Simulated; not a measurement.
Theory: DFT PBE, scalar-relativistic, plane waves, PAW. Settings: cutoff 420 eV, Γ-centred meshes spaced at most about 0.3 Å⁻¹, and about 0.25 Å⁻¹ or finer for metals (2π included), Gaussian smearing. No spin polarisation.

All energies are static (0 K, no zero-point motion).

Two relaxed structures of Zr2NbN3:

A.

Space group P6/mmm (No. 191). a = 5.410 Å, b = 5.410 Å, c = 3.061 Å, α = 90.00°, β = 90.00°, γ = 120.00°
```tsv
atom	site	symmetry	x	y	z
Zr	2c	-6m2	0.3333	0.6667	0.0000
Nb	1b	6/mmm	0.0000	0.0000	0.5000
N	3g	mmm	0.5000	0.0000	0.5000
```

B.

Space group P-4m2 (No. 115). a = 3.099 Å, b = 3.099 Å, c = 8.431 Å, α = 90.00°, β = 90.00°, γ = 90.00°
```tsv
atom	site	symmetry	x	y	z
Zr	2g	2mm.	0.0000	0.5000	0.6459
Nb	1a	-4m2	0.0000	0.0000	0.0000
N	1b	-4m2	0.5000	0.5000	0.0000
N	2g	2mm.	0.0000	0.5000	0.3774
```

Question: Which form is favoured at zero pressure, and by what margin per atom?

Answer: B is lower, by 96 meV/atom. A has space group P6/mmm (No. 191), 12.9 Å³/atom and no gap on its mesh; B has space group P-4m2 (No. 115), 13.5 Å³/atom and no gap. Counting N atoms around Nb and Zr (those within 1.25 times the shortest such distance or 1.15 times the sum of covalent radii), A has Zr 6, Nb 6 and B has Zr 5, Nb 4. The lower one is the more open, so pressure narrows the difference. Both come from invented guesses.

Cells relaxed within their symmetry can be saddle points.
